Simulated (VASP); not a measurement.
LiSi2:

```
Li Si
1.0
     3.63410    0.00000    0.00000
    -1.81705    3.14723    0.00000
     0.00000    0.00000    5.89063
Li Si
2 4
Direct
  0.00000 0.00000 0.25000
  0.00000 0.00000 0.75000
  0.66667 0.33333 0.06134
  0.33333 0.66667 0.56134
  0.66667 0.33333 0.43866
  0.33333 0.66667 0.93866
```

The cell was built by a generator and needn't be a form met in nature.

```yaml
Program: VASP 6.6.1
Task: relaxation of cell and atoms
Functional: PBE
Potentials_or_basis: VASP PAW PBE potentials, release 64 (Li_sv, Si)
Cutoff: 600 eV
k_mesh: 6 × 6 × 4
Occupations: gaussian, width 0.1 eV
Spin: no spin polarisation
```

At the start: pressure 45.4 GPa; volume 11.23 Å³/atom.

Q: How do energy, volume and symmetry change on relaxing?

A: Over 12 steps the energy falls by 593.2 meV/atom and the volume is 14.98 Å³/atom (+33.4 %); space group P6_3/mmc (No. 194, to 0.05 Å).

Step by step:
```
step  energy change (eV)  largest force (eV/Å)  pressure (GPa)  volume (Å³)
   1              0.0000                1.1007           45.38        67.37
   2             -2.8757                0.0224           -4.76       103.35
   3             -3.0622                0.1842            0.28        94.08
   4             -3.0724                0.1616           -0.51        95.17
   5             -3.1236                0.1987           -0.71        94.88
   6             -3.3685                0.4119           -1.16        93.84
   7             -3.2983                1.1834            0.09        90.90
   8             -3.4550                0.6993           -1.09        92.74
   9             -3.4983                0.5941           -0.99        92.18
  10             -3.5359                0.2666           -0.52        90.44
  11             -3.5544                0.1031           -0.39        90.15
  12             -3.5595                0.0160           -0.24        89.89
```

Final structure:
```
CELL_PARAMETERS angstrom
4.27493 0.00000 0.00000
-2.13746 3.70220 0.00000
0.00000 0.00000 5.67990
ATOMIC_POSITIONS crystal
Li 0.00000 0.00000 0.25000
Li 0.00000 0.00000 0.75000
Si 0.66667 0.33333 0.03427
Si 0.33333 0.66667 0.53427
Si 0.66667 0.33333 0.46573
Si 0.33333 0.66667 0.96573
```

Caveat: the cutoff is under 1.25 times the usual one of these potentials, so pressure, stress and relaxed cells hold a basis-set (Pulay) error; the volume moved by over 15 % at a fixed basis, so the end points are rough.

Cost: the PBE cell relaxation behind this (6 atoms in its input) took 7.6 min of wall time on one MPI rank of Intel Xeon 6975P-C (Granite Rapids). Command: `mpirun -np 1 vasp_std > vasp.out`. The host was shared, so the time is rough.
